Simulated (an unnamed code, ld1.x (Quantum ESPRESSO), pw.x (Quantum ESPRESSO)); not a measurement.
From atom to crystal: RRKJ potential for Ge

```
Element                 : Ge (Z = 32)
Generator               : ld1.x (Quantum ESPRESSO) 7.5
Type                    : norm-conserving RRKJ (Kleinman–Bylander form)
Functional              : PBE
Relativity              : scalar-relativistic
Frozen core             : [Ar] 3d10
Valence charge          : 4
Reference configuration : 4s1 4p3
Partial waves           : 4p (bound): rc 2.10 bohr; 4s (bound): rc 1.70 bohr
Local potential         : the s channel
Core correction         : Bessel-smoothed model core inside 1.08 bohr
rho0                    : 0.02
```

Atomic tests: cutoffs needed: 25 Ry and 40 Ry (the cutoffs (Ry, on a coarse ladder) from which the occupation-weighted sum of valence levels, in a spherical-Bessel basis at the reference potential, stays within 10 and 1 mRy of its value at 400 Ry); ghost test: no extra level below or beside the all-electron valence levels (p, s, d, f tested) (spherical-Bessel basis up to 400 Ry, 20 bohr box); largest excitation error: -149 meV (all-electron minus pseudo) for 4s1 4p0, out of 7 test configurations.

Crystal test: bcc Ge in pw.x 7.5, no spin, 14³ k-points, Fermi–Dirac smearing 0.01 Ry, cutoffs 50/200 Ry. The lattice is a test structure that the element need not adopt, and mesh and smearing are coarse.

pw.x input:

```
&control
  calculation='scf', prefix='x', pseudo_dir='./', outdir='./tmp', tstress=.true., disk_io='low'
/
&system
  ibrav=0, nat=1, ntyp=1, ecutwfc=50, ecutrho=200, nbnd=9,
  occupations='smearing', smearing='fd', degauss=0.01
/
&electrons
  conv_thr=1e-09, mixing_beta=0.4, electron_maxstep=70
/
ATOMIC_SPECIES
Ge 1.0 Ge.UPF
CELL_PARAMETERS angstrom
  -1.69153811 1.69153811 1.69153811
  1.69153811 -1.69153811 1.69153811
  1.69153811 1.69153811 -1.69153811
ATOMIC_POSITIONS crystal
Ge 0.0000 0.0000 0.0000
K_POINTS automatic
14 14 14 0 0 0
```

```bash
pw.x < Ge.scf.in > Ge.scf.out
```

How does the run end?

It converges; the pressure is -7.57 GPa against -0.33 GPa from all-electron LAPW. This is a poor potential for the solid. The log shows:

```
Message from routine setup:
     using ibrav=0 with symmetry is DISCOURAGED, use correct ibrav instead
     lattice parameter (alat)  =       5.5366  a.u.
     unit-cell volume          =     130.6478 (a.u.)^3
     number of electrons       =         4.00
     number of Kohn-Sham states=            9
     kinetic-energy cutoff     =      50.0000  Ry
     charge density cutoff     =     200.0000  Ry
     scf convergence threshold =      1.0E-09
     Exchange-correlation= PBE
     number of k points=   104  Fermi-Dirac smearing, width (Ry)=  0.0100
     iteration #  1     ecut=    50.00 Ry     beta= 0.40
     total energy              =     -43.30313750 Ry
     estimated scf accuracy    <       0.00218377 Ry
     iteration #  2     ecut=    50.00 Ry     beta= 0.40
     total energy              =     -43.30290509 Ry
     estimated scf accuracy    <       0.00062598 Ry
     iteration #  3     ecut=    50.00 Ry     beta= 0.40
     total energy              =     -43.30295329 Ry
     estimated scf accuracy    <       0.00000201 Ry
     iteration #  4     ecut=    50.00 Ry     beta= 0.40
     total energy              =     -43.30295436 Ry
     estimated scf accuracy    <       0.00000025 Ry
     iteration #  5     ecut=    50.00 Ry     beta= 0.40
     total energy              =     -43.30295440 Ry
     estimated scf accuracy    <       0.00000004 Ry
     iteration #  6     ecut=    50.00 Ry     beta= 0.40
     the Fermi energy is     7.3758 ev
!    total energy              =     -43.30295440 Ry
     estimated scf accuracy    <          8.5E-10 Ry
     smearing contrib. (-TS)   =      -0.00202154 Ry
     The total energy is F=E-TS. E is the sum of the following terms:
     one-electron contribution =       3.87420601 Ry
     hartree contribution      =       0.08095388 Ry
     xc contribution           =     -38.14817183 Ry
     ewald contribution        =      -9.10792093 Ry
     convergence has been achieved in   6 iterations
          total   stress  (Ry/bohr**3)                   (kbar)     P=      -75.73
```

Run time: one of the runs behind this needed 1.1 s of wall time on one thread (processor not recorded).
